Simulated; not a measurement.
The calculation used DFT PBE, scalar-relativistic, plane waves, PAW. All cells share a 420 eV cutoff and Γ-centred k meshes spaced at most about 0.3 Å⁻¹ (about 0.25 or finer for metals, 2π included). No spin polarisation.

These are static total energies at zero pressure.

Two forms of MgCd3Se4 were relaxed alike.

A.

```cif
data_structure
_symmetry_space_group_name_H-M 'P-43m'
_symmetry_Int_Tables_number 215
_cell_length_a 6.1445
_cell_length_b 6.1445
_cell_length_c 6.1445
_cell_angle_alpha 90.000
_cell_angle_beta 90.000
_cell_angle_gamma 90.000
_cell_volume 231.98
loop_
_atom_site_label
_atom_site_type_symbol
_atom_site_symmetry_multiplicity
_atom_site_Wyckoff_symbol
_atom_site_fract_x
_atom_site_fract_y
_atom_site_fract_z
_atom_site_occupancy
Mg1 Mg 1 a 0.00000 0.00000 0.00000 1
Cd1 Cd 3 c 0.50000 0.00000 0.50000 1
Se1 Se 4 e 0.75537 0.75537 0.24463 1
```

B.

```cif
data_structure
_symmetry_space_group_name_H-M 'Pm-3m'
_symmetry_Int_Tables_number 221
_cell_length_a 5.6925
_cell_length_b 5.6925
_cell_length_c 5.6925
_cell_angle_alpha 90.000
_cell_angle_beta 90.000
_cell_angle_gamma 90.000
_cell_volume 184.46
loop_
_atom_site_label
_atom_site_type_symbol
_atom_site_symmetry_multiplicity
_atom_site_Wyckoff_symbol
_atom_site_fract_x
_atom_site_fract_y
_atom_site_fract_z
_atom_site_occupancy
Mg1 Mg 1 a 0.00000 0.00000 0.00000 1
Cd1 Cd 3 c 0.50000 0.00000 0.50000 1
Se1 Se 3 d 0.00000 0.50000 0.00000 1
Se2 Se 1 b 0.50000 0.50000 0.50000 1
```

Task: Which would you expect to be lower, and how large is the difference?

Result: A is lower, by 125 meV/atom. A has Mg and Cd ordered on zinc blende sites, space group P-43m (No. 215), 29.0 Å³/atom and a gap of 0.99 eV on its mesh; B has Mg and Cd ordered on rock salt sites, space group Pm-3m (No. 221), 23.1 Å³/atom and no gap. Counting Se atoms around Cd and Mg (those within 1.25 times the shortest such distance or 1.15 times the sum of covalent radii, 1.27 where that leaves under three), A has Mg 4, Cd 4 and B has Mg 6, Cd 6. The lower one is the more open, so pressure narrows the difference. Both come from invented guesses. Shaken at random and relaxed again, A came back. Checks on A: no imaginary mode at Γ (other wave vectors untested).

Kohn–Sham gaps at this level usually fall short of measured ones. The zero gap of Pm-3m may come from the functional, which often closes small gaps. Cells without such a test can be saddle points.
